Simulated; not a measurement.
NiO: settings compared

Input:

```yaml
crystal:
  lattice:
    - [4.18126197, 2.09063098, 2.09063098]
    - [2.09063098, 4.18126197, 2.09063098]
    - [2.09063098, 2.09063098, 4.18126197]
  atoms:
    - { symbol: Ni, position: [0.0, 0.0, 0.0], spin: 1.6 }
    - { symbol: Ni, position: [0.5, 0.5, 0.5], spin: -1.6 }
    - { symbol: O, position: [0.25, 0.25, 0.25] }
    - { symbol: O, position: [0.75, 0.75, 0.75] }
kpoints:
  mp_grid: { grid: [7, 7, 7], shift: [0, 0, 0] }
magnetization:
  spin_polarized: true
scf:
  occupations: { method: fermi_dirac, width: 0.0685 }
hamiltonian:
  pseudopotentials: { kind: paw }
  xc: r2scan
basis:
  ecutwfc: 500
output:
  forces: true
  stress: true
  eigenvalues: true
```

Launch command:

```bash
dft run input.yaml --threads 1 --pin off --max-ram 2560MiB --backend cpu --events-out ev --progress --plain --runs-dir out
```

Origin of the cell: a known structure type with other elements, at an estimated volume, so it need not be a known compound.

Output of this run (shortened):

```
basis.fft_grid_basis auto: the FFT boxes are laid along the combinations [[1, 0, -1], [0, 1, -1], [0, 0, 1]] of the cell's own vectors, 2.957, 2.957 and 5.121 Å long. The dense box has 24×24×40 points. […]
Pseudopotentials: kind: paw
Pseudopotential: Ni, paw, valence charge 18, recommended cutoff 500 eV (meta_gga), Ni.paw
Pseudopotential: O, paw, valence charge 6, recommended cutoff 500 eV (meta_gga), O.paw
Functional definition: r2SCAN
  exchange = r2scan_x(k0 = k0, k1 = k1, a1 = a1)
  correlation = r2scan_c
Crystal: 4 atoms, lattice volume = 36.550 Å³
Basis set: ecut = 500 eV, 923 PW (Γ), FFT grids on a1−a3, a2−a3, a3, exchange–correlation on 96×96×160 points (64 copies of the dense FFT grid, shifted against one another)
Bands: 31, of which v1, the nominal top of the filled ones, is band 24 counted from 1 (23 counted from 0)
Symmetry: 12 space group operations
[… 11 lines left out …]
Starting moments: Σ|m| = 3.2 μB on 2 of 4 sites
Starting magnetic order: antiferromagnet; a translation exchanges its spin sublattices: spin-degenerate at every k-point
Functional: x = r2scan, c = r2scan; τ floored in thin density (d = 2e-4 eV/Å³)
SCF iter   1: F=—  HF=-12823.817580 eV  Δρ=1.26e-1  dr2=1.33e1  dr2_τ=2.28e-2  dr2_m=4.74e-1  M=0.000 μB ∫|m|=2.707 μB  defer=15
SCF iter   2: F=—  HF=-12825.859846 eV  Δρ=6.46e-2  dr2=1.28e0  dr2_τ=7.98e-2  dr2_m=6.64e-1  M=0.000 μB ∫|m|=3.333 μB  defer=43  κ⁻¹=1.0e0(r=1)
SCF iter   3: F=—  HF=-12826.048216 eV  Δρ=4.32e-2  dr2=2.79e-1  dr2_τ=1.64e-2  dr2_m=3.44e-1  M=0.000 μB ∫|m|=3.286 μB  defer=42  κ⁻¹=8.7e-3(r=2)
SCF iter   4: F=—  HF=-12827.045434 eV  Δρ=1.81e-2  dr2=3.97e-2  dr2_τ=3.25e-3  dr2_m=7.09e-2  M=0.000 μB ∫|m|=3.379 μB  defer=42
SCF iter   5: F=—  HF=-12827.130210 eV  Δρ=1.38e-2  dr2=1.11e-2  dr2_τ=1.22e-3  dr2_m=4.68e-2  M=0.000 μB ∫|m|=3.412 μB  defer=44  κ⁻¹=1.0e0(r=1)
[… 3 lines left out …]
SCF iter   9: F=—  HF=-12827.211650 eV  Δρ=7.46e-5  dr2=2.00e-6  dr2_τ=9.51e-8  dr2_m=1.21e-6  M=0.000 μB ∫|m|=3.467 μB  defer=44  κ⁻¹=7.4e-5(r=5)
SCF iter  10: F=—  HF=-12827.211651 eV  Δρ=4.94e-5  dr2=1.66e-6  dr2_τ=1.48e-8  dr2_m=2.67e-7  M=0.000 μB ∫|m|=3.467 μB  defer=44  κ⁻¹=1.5e-5(r=6)
SCF iter  11: F=—  HF=-12827.211650 eV  Δρ=3.82e-5  dr2=8.70e-7  dr2_τ=9.05e-9  dr2_m=1.90e-7  M=0.000 μB ∫|m|=3.467 μB  defer=44  κ⁻¹=4.3e-7(r=7)
SCF iter  12: F=—  HF=-12827.211650 eV  Δρ=4.22e-6  dr2=6.75e-9  dr2_τ=1.90e-10  dr2_m=3.54e-9  M=0.000 μB ∫|m|=3.468 μB  defer=44  κ⁻¹=3.6e-9(r=8)
SCF iter  13: F=-12827.211650 eV  HF=-12827.211650 eV  Δρ=2.52e-6  dr2=1.55e-9  dr2_τ=6.60e-11  dr2_m=1.32e-9  M=0.000 μB ∫|m|=3.468 μB
SCF 1 converged in 13 iterations: F = -12827.211650 eV  dr2 = 1.55e-9
this state was not tested for a lower state beside it, because the mixer in use, unlike msr1, does not test its closes by its own steps (another_mixer; see scf.mixing.algorithm and scf.lower_state_search)
SCF converged after 13 iterations
Magnetization: 0.0000 μB (24.0000 up, 24.0000 down)
Absolute magnetization: 3.4645 μB (∫|ρ↑−ρ↓|, with the PAW one-centre terms)
Spin contamination: 1.8097 ħ² per cell (⟨S²⟩ above its minimum at these occupations)
Per-site moments (μB) at R_I (Å): [(1.577042, 0.862385), (-1.577042, 0.862385), (2.795e-16, 0.862385), (-2.714e-16, 0.862385)]
Free energy (F): -12827.211650 eV
Harris-Foulkes:  -12827.211650 eV  (|F-HF|=1.55e-10)
Internal energy: -12827.211650 eV  (E = F + TS)
E sigma→0 (E₀):  -12827.211650 eV
Fermi energy:    14.499245 eV
--- Per-component energies (eV) ---
  E_band       = -723.141914
  E_kinetic    = 903.537736
  E_local      = -8017.092763  (includes V_loc(G=0)·N_el)
  E_nonlocal   = 1393.623745
  E_hartree    = 3305.324253
  E_xc         = -299.708482
  E_vxc        = -436.038752  (∫ρ·V_xc dr)
  E_paw        = -3617.362041  (= ΣΔE_a)
  E_vpaw       = -1206.669267  (= ΣTr[D̂ρ^β])
  E_aug_tail   = 0.001977  (compensation charges beyond the density's cutoff)
  E_vtau       = 28.845290  (kinetic-family band-sum trace: ∫τ·v_τ [+ j·A + Jᵃ·Aᵃ] dr)
  E_ewald      = -6494.872054
  E_core_change = -0.664019  (= ΣΔE_core)
  E_smearing   = -0.000000  (= −TS)
[… 2 lines left out …]
--- Forces (eV/Å), atoms counted from 1 ---
  atom   1  Ni    -0.000000    -0.000000     0.000000
  atom   2  Ni     0.000000     0.000000    -0.000000
  atom   3  O     -0.000000    -0.000000    -0.000000
  atom   4  O      0.000000     0.000000     0.000000
  max |Σ_I F_I| component: 0.0 eV/Å
--- Stress (GPa, compression-positive) ---
       -2.813707      -0.215822      -0.215822
       -0.215822      -2.813707      -0.215822
       -0.215822      -0.215822      -2.813707
  P = ⅓ Tr σ = -2.8137 GPa (-28.137 kbar)
```

The same input was run again with these changes:

1. `kpoints.mp_grid.shift` [0, 0, 0] → [0.5, 0.5, 0.5]
2. `scf.n_extra_bands` default → 16; `scf.mixing.preconditioner` default → ldos; `scf.initial_density.chi_scale` default → 0.1
3. `scf.occupations.width` 0.0685 → default; `scf.occupations.method` fermi_dirac → tetrahedron
4. `scf.eigensolver.kind` default → davidson; `basis.precision` default → f64; `accuracy` default → high

```json
{"run": "base", "end": "converged", "SCF iterations": "13", "P (GPa)": "-2.81", "max force component (eV/Å)": "0.000", "gap on mesh (eV)": "2.50", "moment (μB)": "0.00", "ΔE(σ→0) (meV/atom)": "0"}
{"run": "1", "end": "converged", "SCF iterations": "13", "P (GPa)": "-2.81", "max force component (eV/Å)": "0.000", "gap on mesh (eV)": "2.47", "moment (μB)": "0.00", "ΔE(σ→0) (meV/atom)": "0.00"}
{"run": "2", "end": "converged", "SCF iterations": "12", "P (GPa)": "-2.81", "max force component (eV/Å)": "0.000", "gap on mesh (eV)": "2.50", "moment (μB)": "0.00", "ΔE(σ→0) (meV/atom)": "0.00"}
{"run": "3", "end": "converged", "SCF iterations": "15", "P (GPa)": "-2.81", "max force component (eV/Å)": "0.000", "gap on mesh (eV)": "2.50", "moment (μB)": "0.00", "ΔE(σ→0) (meV/atom)": "0.00"}
{"run": "4", "end": "converged", "SCF iterations": "17", "P (GPa)": "-2.81", "max force component (eV/Å)": "0.000", "gap on mesh (eV)": "2.50", "moment (μB)": "0.00", "ΔE(σ→0) (meV/atom)": "0.00"}
```

Energies are compared only where functional, datasets, charge and starting cell are the same.

Caveats of the base run: one start, so the magnetic state may not be the lowest.

Run 3: forces and stress under tetrahedra may miss the slope of the energy.

The base run took 7.5 s on 1 thread of AMD EPYC 9R14 (Zen 4) (shared host), peak memory 0.56 GiB, from the program's own first density.
